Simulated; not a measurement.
Structure: In3As2N as one 6-atom ordering (P3m1) on the zincblende lattice, at its r2SCAN minimum. Space group P3m1 (No. 156), trigonal; conventional cell a = 4.053 Å, c = 10.071 Å, 23.88 Å³ an atom. Around N lie 4 In at 2.16–2.40 Å; around As lie 4 In at 2.57–2.64 Å; around As lie 4 In at 2.58–2.61 Å; around In lie 3 N at 2.40 Å and 1 As at 2.64 Å; around In lie 4 As at 2.57–2.61 Å; around In lie 1 N at 2.16 Å and 3 As at 2.58 Å.

The questions ask for values computed with a PAW code on this geometry. Non-magnetic throughout. Whether this structure exists isn't addressed.

Given (12×12×4 mesh): PBE gives no gap: the lowest nominally empty band dips 0.26 eV below the top of the last filled one (its bottom at K–Γ (0.75 of the way from K), the top at Γ), so the cell is a metal or semimetal at this level.

Problem. What does PBE+SOC give for the gap (12×12×4 mesh)?

Solution. PBE+SOC gives no gap: the lowest nominally empty band dips 0.19 eV below the top of the last filled one (its bottom at K–Γ (0.75 of the way from K), the top at Γ), so the cell is a metal or semimetal at this level.

Problem. Estimate the gap with r2SCAN on 12×12×4.

Solution. r2SCAN gives no gap: the lowest nominally empty band dips 0.15 eV below the top of the last filled one (its bottom at K–Γ (0.75 of the way from K), the top at Γ), so the cell is a metal or semimetal at this level.

Problem. What do these levels agree on?

Solution. No level opens a gap, but no hybrid is among them, and semilocal functionals can close a real gap.

Only the levels marked +SOC include spin-orbit coupling.

Where an edge lies off the special points, it is a point of the mesh or the k point where a search put PBE's edge or least direct gap, reused for the other functionals, whose own edges may lie a little apart.

Timing: 5 timed runs behind this (inputs of 6 atoms) took 30 s to 3.1 min of wall time each (median 51 s), on 4 threads of Arm Neoverse N1. Among them: PBE band structure, 30 s; r2SCAN single point, 47 s; r2SCAN relaxation, 51 s; PBE relaxation, 2.9 min. Launch command: `dft run input.yaml --threads 4 --pin off --max-ram 6451MiB --backend cpu --events-out ev --progress --plain --runs-dir out`. Each time covers all that its run computed. The hosts were shared, and the program was a development build.
